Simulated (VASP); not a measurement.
The system is LuP.

```
CELL_PARAMETERS angstrom
0.00000 3.08067 3.08067
3.08067 0.00000 3.08067
3.08067 3.08067 0.00000
ATOMIC_POSITIONS crystal
Lu 0.00000 0.00000 0.00000
P 0.25000 0.25000 0.25000
```

The cell was built by a generator and needn't be a form met in nature.

| Item | Value |
| --- | --- |
| Program | VASP 6.6.1 |
| Task | relaxation of cell and atoms |
| Functional | PBEsol |
| Potentials or basis | VASP PAW PBE potentials, release 64 (Lu, P) |
| Cutoff | 600 eV |
| k mesh | 6 × 6 × 6 |
| Occupations | fermi-dirac, width 0.02 eV |
| Spin | no spin polarisation |

At the start: pressure -1.9 GPa; volume 29.24 Å³/atom.

How do energy, volume and symmetry change on relaxing?

Over 16 steps the energy falls by 5.8 meV/atom and the volume is 28.30 Å³/atom (-3.2 %); space group F-43m (No. 216, to 0.05 Å).

Step by step:
```tsv
step	energy change (eV)	largest force (eV/Å)	pressure (GPa)	volume (Å³)
1	0.0000	0.0000	-1.88	58.47
2	-0.0084	0.0000	1.23	55.62
3	-0.0117	0.0000	-0.03	56.57
4	-0.0117	0.0000	0.04	56.53
5	-0.0117	0.0000	0.03	56.59
6	-0.0116	0.0000	-0.10	56.76
7	-0.0117	0.0000	-0.12	56.63
8	-0.0117	0.0000	-0.03	56.59
9	-0.0117	0.0000	0.05	56.59
10	-0.0117	0.0000	-0.10	56.59
11	-0.0117	0.0000	0.05	56.59
12	-0.0117	0.0000	-0.04	56.64
13	-0.0117	0.0000	-0.05	56.62
14	-0.0117	0.0000	-0.04	56.60
15	-0.0117	0.0000	-0.06	56.60
16	-0.0117	0.0000	0.01	56.59
```

Final structure:
```
CELL_PARAMETERS angstrom
0.00000 3.04728 3.04728
3.04728 0.00000 3.04728
3.04728 3.04728 0.00000
ATOMIC_POSITIONS crystal
Lu 0.00000 0.00000 0.00000
P 0.25000 0.25000 0.25000
```

Caveat: the PAW data sets were made with another functional, which shifts forces and pressure a little.

Run time: the PBEsol cell relaxation behind this (2 atoms in its input) took 3.6 min on one MPI rank of Intel Xeon Platinum 8259CL (Skylake/Cascade Lake). The command was `mpirun -np 1 vasp_std > vasp.out`. The host was shared with other jobs.
